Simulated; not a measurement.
Computed with DFT PBE, scalar-relativistic, plane waves, PAW. All cells share a 420 eV cutoff and Γ-centred k meshes spaced at most about 0.3 Å⁻¹ (about 0.25 or finer for metals, 2π included). No spin polarisation in the final relaxations.

Temperature and zero-point effects are left out. All come from trial cells, and lower structures may exist.

Problem. Which of these relaxed structures of GaW is the lowest in energy?
A.

```xyz
2
Lattice="3.3283 0.0000 0.0000 0.0000 3.3283 0.0000 0.0000 0.0000 2.7876" Properties=species:S:1:pos:R:3 pbc="T T T"
Ga    1.6642    1.6642    1.3938
W     0.0000    0.0000    0.0000
```

B.

```xyz
2
Lattice="2.7266 0.0000 0.0000 0.0000 2.7266 0.0000 0.0000 0.0000 4.2054" Properties=species:S:1:pos:R:3 pbc="T T T"
Ga    0.0000    0.0000    0.0000
W     1.3633    1.3633    2.1027
```

C.

```xyz
2
Lattice="3.1270 0.0000 0.0000 0.0000 3.1270 0.0000 0.0000 0.0000 3.1270" Properties=species:S:1:pos:R:3 pbc="T T T"
Ga    0.0000    0.0000    0.0000
W     1.5635    1.5635    1.5635
```

D.

```xyz
4
Lattice="2.8719 0.0000 0.0000 -1.4359 2.4871 0.0000 0.0000 0.0000 8.7818" Properties=species:S:1:pos:R:3 pbc="T T T"
Ga    0.0000    1.6581    2.1955
Ga    1.4359    0.8290    6.5864
W     0.0000    0.0000    0.0000
W     0.0000    0.0000    4.3909
```

Solution. D. It has Ga and W ordered on dhcp sites, space group P6_3/mmc (No. 194); the next, B, with the CuAu (L1_0) type, space group P4/mmm (No. 123), lies 227 meV/atom higher. Counting all near atoms (those within 1.25 times the shortest distance at each site), the lowest and the next both have Ga 12, W 12. Even the lowest lies +0.16 eV/atom against the elements.

These runs have no spin–orbit coupling, which can matter for W. Cells relaxed within their symmetry can be saddle points. Some types were kept out of the candidates beforehand, so the set may lack a known form.

Cost: 4 of the runs behind this (PBE cell relaxation; inputs of 2 to 4 atoms) needed 13 to 34 s of wall time each, on one thread of AMD EPYC 9R45 (Zen 5). Launch command: `dft run input.yaml --threads 1 --pin off --max-ram 2560MiB --backend cpu --events-out ev --progress --plain --runs-dir out`. The hosts were shared, and the program was a development build.
